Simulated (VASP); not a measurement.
# LiH: two structures compared in the RPA: rocksalt and zincblende

LiH, Fm-3m (no. 225), 2 atoms in the cell. PBE, RPA total energies; PAW potentials Li_sv_GW, H_GW (PBE set).

## Input

INCAR.step1:
```
  ISMEAR = 0
  SIGMA = 0.05
  EDIFF = 1E-7
  PREC = Accurate
  LASPH = True
  LREAL = False
  LCHARG = False
  ENCUT = 607
  GGA = PE
  IBRION = 2
  NSW = 40
  ISIF = 3
  EDIFFG = -0.003
  LWAVE = False
```

INCAR.step3:
```
  ISMEAR = 0
  SIGMA = 0.05
  EDIFF = 1E-8
  PREC = Accurate
  LASPH = True
  LREAL = False
  LCHARG = False
  ENCUT = 450
  GGA = PE
  LWAVE = True
  ALGO = Normal
  KPAR = 4
```

INCAR.step4, as INCAR.step3 but for:
```
- LWAVE = True
- ALGO = Normal
+ ALGO = Eigenval
+ NELM = 1
+ LWAVE = False
+ PRECFOCK = Fast
+ LHFCALC = True
+ AEXX = 1.0
+ ALDAC = 0.0
+ AGGAC = 0.0
+ HFRCUT = -1
```

INCAR.step5:
```
  ISMEAR = 0
  SIGMA = 0.05
  EDIFF = 1E-8
  PREC = Accurate
  LASPH = True
  LREAL = False
  LCHARG = False
  ENCUT = 450
  GGA = PE
  ALGO = ACFDT
  NOMEGA = 12
  LWAVE = False
  PRECFOCK = Fast
  ESF_SPLINES = True
```

KPOINTS.step1:
```
k-points
0
Gamma
  14 14 14
```

KPOINTS.step2:
```
k-points
0
Gamma
  13 13 13
```

KPOINTS.step3:
```
k-points
0
Gamma
  9 9 9
```

KPOINTS.step5:
```
k-points
0
Gamma
  8 8 8
```

POSCAR.step1:
```
LiH
1.0
    0.0000000000      2.0367500000      2.0367500000
    2.0367500000      0.0000000000      2.0367500000
    2.0367500000      2.0367500000      0.0000000000
Li H
1 1
Direct
    0.0000000000      0.0000000000      0.0000000000
    0.5000000000      0.5000000000      0.5000000000
```

POSCAR.step2:
```
LiH
1.0
    0.0000000000      2.1672633868      2.1672633868
    2.1672633868      0.0000000000      2.1672633868
    2.1672633868      2.1672633868      0.0000000000
Li H
1 1
Direct
    0.0000000000      0.0000000000      0.0000000000
    0.2500000000      0.2500000000      0.2500000000
```

Commands (each step's output is kept before the next begins):
```
cat potpaw_PBE.64/Li_sv_GW/POTCAR potpaw_PBE.64/H_GW/POTCAR > POTCAR
cp INCAR.step1 INCAR
cp KPOINTS.step1 KPOINTS
cp POSCAR.step1 POSCAR
mpirun -np 4 vasp_std > vasp.out
cp CONTCAR CONTCAR.first
rm WAVECAR CHG
cp KPOINTS.step2 KPOINTS
cp POSCAR.step2 POSCAR
mpirun -np 4 vasp_std > vasp.out
cp CONTCAR CONTCAR.second
rm WAVECAR CHG
cp CONTCAR.first POSCAR
cp INCAR.step3 INCAR
cp KPOINTS.step3 KPOINTS
mpirun -np 4 vasp_std > vasp.out
cp CONTCAR.first POSCAR
cp INCAR.step4 INCAR
mpirun -np 4 vasp_std > vasp.out
rm WAVECAR CHG
cp CONTCAR.first POSCAR
cp INCAR.step5 INCAR
cp KPOINTS.step5 KPOINTS
mpirun -np 4 vasp_std > vasp.out
rm WAVECAR CHG
cp CONTCAR.second POSCAR
cp INCAR.step3 INCAR
mpirun -np 4 vasp_std > vasp.out
cp CONTCAR.second POSCAR
cp INCAR.step4 INCAR
mpirun -np 4 vasp_std > vasp.out
rm WAVECAR CHG
cp CONTCAR.second POSCAR
cp INCAR.step5 INCAR
mpirun -np 4 vasp_std > vasp.out
```

## Result

- RPA energy difference (meV/atom): 40.5

Energy of zincblende less rocksalt, each relaxed in PBE:

| Method | meV/atom |
|---|---|
| PBE | 47.6 |
| Exact exchange, no correlation | -10.8 |
| RPA | 40.5 |

VASP 6.6.1 took 3759 s on 4 cores (AMD EPYC 7R43 (Zen 3)), a shared host.
